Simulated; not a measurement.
# TiAs (Cmmm): further runs

Runs on TiAs. Level: PBE. Tasks: density of states, electric field gradients.

Program: an electronic-structure code. These are calculated values, not measurements. Logs are shortened: lines on timing, memory, paths and dates and some standing lists are left out, and cuts for length are marked.

### Step 1. Starting point

Symmetry: Cmmm, No. 65, orthorhombic system. Conventional cell: a = 3.654 Å, b = 4.856 Å, c = 3.542 Å, α = 90.00°, β = 90.00°, γ = 90.00°. Around Ti (site symmetry mmm) lie 4 As at 2.54 Å. Around As (site symmetry mmm) lie 4 Ti at 2.54 Å.

The cell was built by a generator and needn't be a form met in nature.

### Step 2. Density of states, PBE

Input file input.yaml:

```yaml
crystal:
  lattice:
    - [1.82687, -2.42817, 0.0]
    - [1.82687, 2.42817, 0.0]
    - [0.0, 0.0, 3.54223]
  atoms:
    - { symbol: Ti, position: [0.0, 0.0, 0.0] }
    - { symbol: As, position: [0.5, 0.5, 0.5] }
kpoints:
  mp_grid: { grid: [9, 9, 8] }
scf:
  occupations: { method: fermi_dirac, width: 0.05 }
hamiltonian:
  xc: pbe
  pseudopotentials: { kind: all_electron, datasets: crystal }
output:
  forces: true
  stress: true
  eigenvalues: true
  dos: { projected: false, de: 0.1, e_range: [-10, 6] }
```

Potentials or basis: all-electron PAW datasets made for the crystal.

Command:

```sh
dft run input.yaml --threads 1 --pin off --max-ram 3072MiB --backend cpu --events-out ev --progress --plain --runs-dir out
```

Log:

```text
Warning: RAYON_NUM_THREADS=1 ignored (pool sized by the plan → 1); use --threads N
hamiltonian.pseudopotentials.datasets: crystal makes datasets for this crystal and solves the spheres of its atoms anew in each pass: cutoff 320.0 eV, the density's 1280.0 eV; for an error of 0.50 meV an atom under PBE, 1.0 meV for the cell; an energy difference from a run of another recipe may be off by several times the error for the cell, under r2SCAN by more, where some 0.1 meV an atom stays at smaller errors; Ti in spheres of 1.259 Å, 12 of its electrons in bands; As in spheres of 1.281 Å, 15 of its electrons in bands
band count auto-derived: 20 (N_el = 27.0; filled up to band 14; 18 by the electrons, moments and atoms)
Engine: dft, x86_64-unknown-linux-gnu
Pseudopotentials: kind: all_electron
Pseudopotential: Ti, paw, valence charge 12, recommended cutoff 320 eV (normal), crystal/all_electron/pbe/scalar/gaussian/Ti, Koelling and Harmon's equation, gaussian nucleus
Pseudopotential: As, paw, valence charge 15, recommended cutoff 320 eV (normal), crystal/all_electron/pbe/scalar/gaussian/As, Koelling and Harmon's equation, gaussian nucleus
Functional definition: PBE
  parameter kappa = 0.804
  parameter beta = 0.06672455060314922
  exchange = pbe_x(kappa = kappa, mu = beta*pi^2/3)
  correlation = pbe_c(beta = beta)
Crystal: 2 atoms, lattice volume = 31.426 Å³
Basis set: ecut = 320 eV, 409 PW (Γ), exchange–correlation on 36×36×48 points (8 copies of the dense FFT grid, shifted against one another)
Bands: 20, of which v1, the nominal top of the filled ones, is band 14 counted from 1 (13 counted from 0)
Symmetry: 8 space group operations
Space group: Cmmm (ITA 65), of the structure as read, at distance tolerance 3.2e-5 Å
k-points: 125 of 648
Non-local potential: Ti, projectors of the file, l = 0: 2, l = 1: 2, l = 2: 2
Non-local potential: As, projectors of the file, l = 0: 1, l = 1: 1, l = 2: 2
PAW form: soft (Blöchl's): semilocal exchange-correlation on the pseudo side does not see the compensation charge
PAW one-centre angular grid: Ti, 590 points (default); XC on its mesh's 1923 points in the sphere
PAW one-centre angular grid: As, 590 points (default); XC on its mesh's 1885 points in the sphere
Initial density: superposition of atomic densities (neutral atoms: chi_scale 0, normalization atom)
Initial wavefunctions: pseudopotential atomic-orbital guess
Functional: x = pbe(κ = 0.804, μ = 0.2195149727645171), c = pbe(β = 0.06672455060314922)
iter 1 solved again at ethr=1.31e-3 eV; its pass at ethr=1.00e-1 eV (dr2=3.52e-1 eV) is discarded
SCF iter   1: F=—  HF=-84758.518106 eV  |F-HF|=—  |Δ(HF+E_count)|=         —  Δρ=3.60e-2  dr2=3.53e-1  ethr=1.31e-3  ⟨swp⟩=3.5  Hψ=13064  notcnv=0
preconditioner: auto → none  [metal: Δε(μ)=0.047 eV  Ē_g=8.921 eV  σ=0.050 eV  W_gap=0.23  n_scr=8 (ndim 8)  ℏωp=19.9 eV  f_vac=0.000  D(μ)=1.22/eV (n_scr^D=8)  sad-step TF]
SCF iter   2: F=—  HF=-84758.448896 eV  |F-HF|=—  |Δ(HF+E_count)|=   6.92e-2  Δρ=1.91e-2  dr2=1.09e-1  ethr=1.31e-3  ⟨swp⟩=3.1  Hψ=5651  notcnv=0
SCF iter   3: F=—  HF=-84758.500333 eV  |F-HF|=—  |Δ(HF+E_count)|=   5.14e-2  Δρ=2.42e-2  dr2=3.10e-1  ethr=4.03e-4  ⟨swp⟩=3.4  Hψ=6374  notcnv=0  defer=6
SCF iter   4: F=—  HF=-84758.437719 eV  |F-HF|=—  |Δ(HF+E_count)|=   6.26e-2  Δρ=5.72e-3  dr2=1.10e-2  ethr=4.03e-4  ⟨swp⟩=3.1  Hψ=7414  notcnv=0  defer=2
iter 5 solved again at ethr=2.65e-6 eV; its pass at ethr=4.07e-5 eV (dr2=7.16e-4 eV) is discarded
SCF iter   5: F=—  HF=-84758.439577 eV  |F-HF|=—  |Δ(HF+E_count)|=   1.86e-3  Δρ=1.47e-3  dr2=6.98e-4  ethr=2.65e-6  ⟨swp⟩=2.2  Hψ=10146  notcnv=0  defer=4
SCF iter   6: F=—  HF=-84758.439688 eV  |F-HF|=—  |Δ(HF+E_count)|=   1.11e-4  Δρ=5.09e-4  dr2=8.54e-5  ethr=2.59e-6  ⟨swp⟩=2.5  Hψ=4329  notcnv=0  defer=5
SCF iter   7: F=—  HF=-84758.439693 eV  |F-HF|=—  |Δ(HF+E_count)|=   4.87e-6  Δρ=4.57e-4  dr2=7.36e-5  ethr=3.16e-7  ⟨swp⟩=3.1  Hψ=6111  notcnv=0  defer=2
SCF iter   8: F=—  HF=-84758.439673 eV  |F-HF|=—  |Δ(HF+E_count)|=   2.07e-5  Δρ=8.45e-5  dr2=4.40e-6  ethr=2.73e-7  ⟨swp⟩=2.8  Hψ=4396  notcnv=0  defer=2
SCF iter   9: F=—  HF=-84758.439671 eV  |F-HF|=—  |Δ(HF+E_count)|=   1.21e-6  Δρ=9.89e-6  dr2=3.41e-8  ethr=1.63e-8  ⟨swp⟩=3.0  Hψ=4686  notcnv=0  defer=2
SCF iter  10: F=-84758.439671 eV  HF=-84758.439671 eV  |F-HF|=2.59e-9  |Δ(HF+E_count)|=   2.95e-9  Δρ=2.75e-6  dr2=3.36e-9  ethr=1.26e-10  ⟨swp⟩=3.2  Hψ=5043  notcnv=0  defer=2
SCF 1 converged in 10 iterations: F = -84758.439671 eV  dr2 = 3.36e-9
  Residual-converged pass: ⟨swp⟩=3.0  Hψ=4894  notcnv=0  max |occ|·‖R‖ = 5.3e-6 eV (tolerance 5.3e-6 eV)  dr2=3.46e-9  dr2_onsite=5.60e-9  max |Δocc| = 7.2e-10
SCF converged after 10 iterations
Free energy (F): -84758.439671 eV
Harris-Foulkes:  -84758.439671 eV  (|F-HF|=2.59e-9)
Internal energy: -84758.427316 eV  (E = F + TS)
E sigma→0 (E₀):  -84758.433494 eV
Entropy (-TS):   -0.012354 eV (-6.177 meV/atom)
Past the cutoff: the bands carry plane waves up to 1.75 times it, of which those up to 1.5 times it add -0.000421 eV an atom, each by itself; the spheres take 0.000162 eV an atom off the energy for waves past 1.75 times it
By the cutoff:   a pressure is off by up to 0.006 GPa (1.2 times the spheres' own share and the shells' term, over an atom's volume, and 0.004 GPa: a bound that held against runs at twice the plane waves)
Past the cutoffs: a stress includes 0.0029 GPa for waves and charges beyond them, in addition to the slope of what the spheres take
In the spheres:  the bands' charges fall short by 5.6e-7 e at most (sound up to 1e-3)
Fermi energy:    16.488916 eV
--- Per-component energies (eV) ---
  E_band       = -276.635977
  E_kinetic    = 255.505378
  E_local      = -1672.447873  (includes V_loc(G=0)·N_el)
  E_nonlocal   = -978.627262
  E_hartree    = 866.213450
  E_xc         = -122.154645
  E_vxc        = -158.398677  (∫ρ·V_xc dr)
  E_paw        = -87628.202043  (= ΣΔE_a)
  E_vpaw       = -7008.873870  (= ΣTr[D̂ρ^β])
  E_ewald      = -3032.494545
  E_smearing   = -0.012354  (= −TS)
  E_closure    = 7553.780225  (closes the sum)
  Σ components = -84758.439671   (vs F -84758.439671, Δ=0.00e0)
  The terms above E_closure are by the made datasets' own strengths, without shells solved beside the bands.
--- Forces (eV/Å), atoms counted from 1 ---
  atom   1  Ti     0.00000000     0.00000000     0.00000000
  atom   2  As     0.00000000     0.00000000     0.00000000
  max |Σ_I F_I| component: 0.00e0 eV/Å
--- Stress (GPa, compression-positive) ---
        6.497944       0.000000       0.000000
        0.000000       6.960740       0.000000
        0.000000       0.000000       6.276332
  P = ⅓ Tr σ = 6.5783 GPa (65.783 kbar)
--- Band table (eV; the first three rows and the last of 125) ---
  k-point 0: bands = ["-40.6915", "-19.6480", "-19.6328", "-19.6007", "-19.5538", "-19.5358", "-17.0788", "-16.9106", "-16.7185", "2.2937", "14.2524", "14.5223", "15.4059", "17.2902", "17.6239", "17.7043", "18.2498", "18.9383"]
  k-point 1: bands = ["-40.6908", "-19.6484", "-19.6328", "-19.6009", "-19.5569", "-19.5354", "-17.0897", "-16.9055", "-16.7179", "2.4457", "12.7442", "15.4567", "15.6222", "16.2354", "17.6544", "18.0309", "19.0125", "19.2153"]
  k-point 2: bands = ["-40.6892", "-19.6492", "-19.6327", "-19.6014", "-19.5644", "-19.5342", "-17.1160", "-16.8932", "-16.7165", "2.8567", "11.0440", "15.3111", "15.5849", "16.4849", "17.7060", "17.7473", "19.7162", "20.6572"]
  k-point 124: bands = ["-40.6389", "-19.6605", "-19.6187", "-19.5918", "-19.5853", "-19.5278", "-17.0692", "-17.0074", "-16.9890", "6.9695", "10.6730", "11.3186", "12.0430", "17.4215", "18.2215", "18.9588", "19.3103", "20.6703"]
```

It took 52 s on 1 thread of Intel Xeon at 2.50GHz (Skylake/Cascade Lake), shared host; peak memory 0.56 GiB.

Results:

| Item | Value |
| --- | --- |
| Free energy | -84758.4397 eV |
| Pressure | 6.6 GPa |
| Band gap on the k mesh | none (metal or under the smearing width) |

States per cell in windows of 0.5 eV (zero at the Fermi level; states under -8 eV left out):
| from (eV) | total |
| --- | --- |
| -8.0 | 0.00 |
| -7.5 | 0.02 |
| -7.0 | 0.13 |
| -6.5 | 0.23 |
| -6.0 | 0.63 |
| -5.5 | 0.52 |
| -5.0 | 0.48 |
| -4.5 | 0.60 |
| -4.0 | 0.61 |
| -3.5 | 0.61 |
| -3.0 | 0.48 |
| -2.5 | 0.56 |
| -2.0 | 0.65 |
| -1.5 | 0.34 |
| -1.0 | 0.47 |
| -0.5 | 0.71 |
| 0.0 | 1.04 |
| 0.5 | 1.08 |
| 1.0 | 1.60 |
| 1.5 | 1.16 |
| 2.0 | 1.11 |
| 2.5 | 0.96 |
| 3.0 | 0.73 |
| 3.5 | 0.78 |
| 4.0 | 0.29 |
| 4.5 | 0.32 |

Caveat: the program warned that the printed levels may be off, so bands, gaps and densities of states are rough; the density of states is complete only up to the lowest level of the last band computed.

### Step 3. Electric field gradients, PBE

Edit input.yaml of step 2 so:

```diff
@@ -19,2 +19,2 @@
   eigenvalues: true
-  dos: { projected: false, de: 0.1, e_range: [-10, 6] }
+  efg: {}
```

Potentials or basis: all-electron PAW datasets made for the crystal.

Command:

```sh
dft run input.yaml --threads 1 --pin off --max-ram 3072MiB --backend cpu --events-out ev --progress --plain --runs-dir out
```

Log:

```text
Warning: RAYON_NUM_THREADS=1 ignored (pool sized by the plan → 1); use --threads N
hamiltonian.pseudopotentials.datasets: crystal makes datasets for this crystal and solves the spheres of its atoms anew in each pass: cutoff 320.0 eV, the density's 1280.0 eV; for an error of 0.50 meV an atom under PBE, 1.0 meV for the cell; an energy difference from a run of another recipe may be off by several times the error for the cell, under r2SCAN by more, where some 0.1 meV an atom stays at smaller errors; Ti in spheres of 1.259 Å, 12 of its electrons in bands; As in spheres of 1.281 Å, 15 of its electrons in bands
band count auto-derived: 20 (N_el = 27.0; filled up to band 14; 18 by the electrons, moments and atoms)
[... 9 set-up lines as earlier in the session ...]
Crystal: 2 atoms, lattice volume = 31.426 Å³
Basis set: ecut = 320 eV, 409 PW (Γ), exchange–correlation on 36×36×48 points (8 copies of the dense FFT grid, shifted against one another)
Bands: 20, of which v1, the nominal top of the filled ones, is band 14 counted from 1 (13 counted from 0)
[... 2 set-up lines as earlier in the session ...]
k-points: 125 of 648
[... 8 set-up lines as earlier in the session ...]
iter 1 solved again at ethr=1.31e-3 eV; its pass at ethr=1.00e-1 eV (dr2=3.52e-1 eV) is discarded
SCF iter   1: F=—  HF=-84758.518106 eV  |F-HF|=—  |Δ(HF+E_count)|=         —  Δρ=3.60e-2  dr2=3.53e-1  ethr=1.31e-3  ⟨swp⟩=3.5  Hψ=13064  notcnv=0
preconditioner: auto → none  [metal: Δε(μ)=0.047 eV  Ē_g=8.921 eV  σ=0.050 eV  W_gap=0.23  n_scr=8 (ndim 8)  ℏωp=19.9 eV  f_vac=0.000  D(μ)=1.22/eV (n_scr^D=8)  sad-step TF]
SCF iter   2: F=—  HF=-84758.448896 eV  |F-HF|=—  |Δ(HF+E_count)|=   6.92e-2  Δρ=1.91e-2  dr2=1.09e-1  ethr=1.31e-3  ⟨swp⟩=3.1  Hψ=5651  notcnv=0
SCF iter   3: F=—  HF=-84758.500333 eV  |F-HF|=—  |Δ(HF+E_count)|=   5.14e-2  Δρ=2.42e-2  dr2=3.10e-1  ethr=4.03e-4  ⟨swp⟩=3.4  Hψ=6374  notcnv=0  defer=6
SCF iter   4: F=—  HF=-84758.437719 eV  |F-HF|=—  |Δ(HF+E_count)|=   6.26e-2  Δρ=5.72e-3  dr2=1.10e-2  ethr=4.03e-4  ⟨swp⟩=3.1  Hψ=7414  notcnv=0  defer=2
iter 5 solved again at ethr=2.65e-6 eV; its pass at ethr=4.07e-5 eV (dr2=7.16e-4 eV) is discarded
SCF iter   5: F=—  HF=-84758.439577 eV  |F-HF|=—  |Δ(HF+E_count)|=   1.86e-3  Δρ=1.47e-3  dr2=6.98e-4  ethr=2.65e-6  ⟨swp⟩=2.2  Hψ=10146  notcnv=0  defer=4
SCF iter   6: F=—  HF=-84758.439688 eV  |F-HF|=—  |Δ(HF+E_count)|=   1.11e-4  Δρ=5.09e-4  dr2=8.54e-5  ethr=2.59e-6  ⟨swp⟩=2.5  Hψ=4329  notcnv=0  defer=5
SCF iter   7: F=—  HF=-84758.439693 eV  |F-HF|=—  |Δ(HF+E_count)|=   4.87e-6  Δρ=4.57e-4  dr2=7.36e-5  ethr=3.16e-7  ⟨swp⟩=3.1  Hψ=6111  notcnv=0  defer=2
SCF iter   8: F=—  HF=-84758.439673 eV  |F-HF|=—  |Δ(HF+E_count)|=   2.07e-5  Δρ=8.45e-5  dr2=4.40e-6  ethr=2.73e-7  ⟨swp⟩=2.8  Hψ=4396  notcnv=0  defer=2
SCF iter   9: F=—  HF=-84758.439671 eV  |F-HF|=—  |Δ(HF+E_count)|=   1.21e-6  Δρ=9.89e-6  dr2=3.41e-8  ethr=1.63e-8  ⟨swp⟩=3.0  Hψ=4686  notcnv=0  defer=2
SCF iter  10: F=-84758.439671 eV  HF=-84758.439671 eV  |F-HF|=2.59e-9  |Δ(HF+E_count)|=   2.95e-9  Δρ=2.75e-6  dr2=3.36e-9  ethr=1.26e-10  ⟨swp⟩=3.2  Hψ=5043  notcnv=0  defer=2
SCF 1 converged in 10 iterations: F = -84758.439671 eV  dr2 = 3.36e-9
  Residual-converged pass: ⟨swp⟩=3.0  Hψ=4894  notcnv=0  max |occ|·‖R‖ = 5.3e-6 eV (tolerance 5.3e-6 eV)  dr2=3.46e-9  dr2_onsite=5.60e-9  max |Δocc| = 7.2e-10
SCF converged after 10 iterations
Free energy (F): -84758.439671 eV
Harris-Foulkes:  -84758.439671 eV  (|F-HF|=2.59e-9)
Internal energy: -84758.427316 eV  (E = F + TS)
E sigma→0 (E₀):  -84758.433494 eV
Entropy (-TS):   -0.012354 eV (-6.177 meV/atom)
Past the cutoff: the bands carry plane waves up to 1.75 times it, of which those up to 1.5 times it add -0.000421 eV an atom, each by itself; the spheres take 0.000162 eV an atom off the energy for waves past 1.75 times it
By the cutoff:   a pressure is off by up to 0.006 GPa (1.2 times the spheres' own share and the shells' term, over an atom's volume, and 0.004 GPa: a bound that held against runs at twice the plane waves)
Past the cutoffs: a stress includes 0.0029 GPa for waves and charges beyond them, in addition to the slope of what the spheres take
In the spheres:  the bands' charges fall short by 5.6e-7 e at most (sound up to 1e-3)
Fermi energy:    16.488916 eV
--- Per-component energies (eV) ---
  E_band       = -276.635977
  E_kinetic    = 255.505378
  E_local      = -1672.447873  (includes V_loc(G=0)·N_el)
  E_nonlocal   = -978.627262
  E_hartree    = 866.213450
  E_xc         = -122.154645
  E_vxc        = -158.398677  (∫ρ·V_xc dr)
  E_paw        = -87628.202043  (= ΣΔE_a)
  E_vpaw       = -7008.873870  (= ΣTr[D̂ρ^β])
  E_ewald      = -3032.494545
  E_smearing   = -0.012354  (= −TS)
  E_closure    = 7553.780225  (closes the sum)
  Σ components = -84758.439671   (vs F -84758.439671, Δ=0.00e0)
  The terms above E_closure are by the made datasets' own strengths, without shells solved beside the bands.
--- Forces (eV/Å), atoms counted from 1 ---
  atom   1  Ti     0.00000000     0.00000000     0.00000000
  atom   2  As     0.00000000     0.00000000     0.00000000
  max |Σ_I F_I| component: 0.00e0 eV/Å
--- Stress (GPa, compression-positive) ---
        6.497944       0.000000       0.000000
        0.000000       6.960740       0.000000
        0.000000       0.000000       6.276332
  P = ⅓ Tr σ = 6.5783 GPa (65.783 kbar)
--- PAW observables at the nuclei: V_zz in 10²¹ V/m², potentials from the cell's mean, atoms counted from 1 ---
  atom   1  Ti V_zz =    +0.934816   η = 0.6743   by run symmetry: allowed
            electrostatic potential = -2533.250196 V   contact ρ = 56828.834120 e/Å³
  atom   2  As V_zz =   +21.332292   η = 0.0441   by run symmetry: allowed
            electrostatic potential = -4520.701462 V   contact ρ = 235572.008390 e/Å³
--- Band table (eV; the first three rows and the last of 125) ---
  k-point 0: bands = ["-40.6915", "-19.6480", "-19.6328", "-19.6007", "-19.5538", "-19.5358", "-17.0788", "-16.9106", "-16.7185", "2.2937", "14.2524", "14.5223", "15.4059", "17.2902", "17.6239", "17.7043", "18.2498", "18.9383"]
  k-point 1: bands = ["-40.6908", "-19.6484", "-19.6328", "-19.6009", "-19.5569", "-19.5354", "-17.0897", "-16.9055", "-16.7179", "2.4457", "12.7442", "15.4567", "15.6222", "16.2354", "17.6544", "18.0309", "19.0125", "19.2153"]
  k-point 2: bands = ["-40.6892", "-19.6492", "-19.6327", "-19.6014", "-19.5644", "-19.5342", "-17.1160", "-16.8932", "-16.7165", "2.8567", "11.0440", "15.3111", "15.5849", "16.4849", "17.7060", "17.7473", "19.7162", "20.6572"]
  k-point 124: bands = ["-40.6389", "-19.6605", "-19.6187", "-19.5918", "-19.5853", "-19.5278", "-17.0692", "-17.0074", "-16.9890", "6.9695", "10.6730", "11.3186", "12.0430", "17.4215", "18.2215", "18.9588", "19.3103", "20.6703"]
```

Wall time 40 s (1 thread of Intel Xeon at 2.50GHz (Skylake/Cascade Lake), shared host); peak memory 0.56 GiB.

What came out:

| Property | Result |
| --- | --- |
| Free energy | -84758.4397 eV |
| Pressure | 6.6 GPa |
| Band gap on the k mesh | none (metal or under the smearing width) |
